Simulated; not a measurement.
Kick test of a cell of Li₂GeN

The structure comes from a generated guess, relaxed at this level; another structure or a mixture of phases may lie lower.

Theory: DFT PBE, scalar-relativistic, plane waves, PAW. Cutoff 420 eV; k points 10×6×6 on the computed 8-atom cell (Γ-centred); Gaussian smearing, width 0.10 eV; no spin polarisation.

The cell below (8 atoms, space group Pmmn (No. 59)) is relaxed within its symmetry.

```
Li Ge N
1.0
     2.97741    0.00000    0.00000
     0.00000    6.70014    0.00000
     0.00000    0.00000    4.86199
Li Ge N
4 2 2
Direct
  0.00000 0.32031 0.19050
  0.50000 0.17969 0.80950
  0.50000 0.82031 0.80950
  0.00000 0.67969 0.19050
  0.00000 0.50000 0.67757
  0.50000 0.00000 0.32243
  0.50000 0.50000 0.94497
  0.00000 0.00000 0.05503
```

For the test it was strained at random (σ = 1.5 % a component), the atoms were moved at random (σ = 0.10 Å), and all was relaxed again on a coarse 8×4×4 mesh (in the run’s order of axes) with 0.20 eV smearing, with no symmetry imposed.

Q: What happens?

A: It returns, within 1 meV/atom of the unmoved cell on that mesh and with the same symmetry when read at 0.1 Å (P-1 at 0.01 Å, so small strains and shifts remain). So it is stable against the distortions that fit this cell and that this random move excites. Modes that don't fit the cell aren't tested.

Wall time of the runs with 8 atoms in the input, where recorded: PBE single point, 6.6 s; PBE cell relaxation (2 runs), 68 s to 2.2 min each. They ran on one thread of AMD EPYC 7R32 (Zen 2). Launch command: `dft run input.yaml --threads 1 --pin off --max-ram 2560MiB --backend cpu --events-out ev --progress --plain --runs-dir out`. This isn't a like-for-like benchmark. The hosts were shared, and the program was a development build.
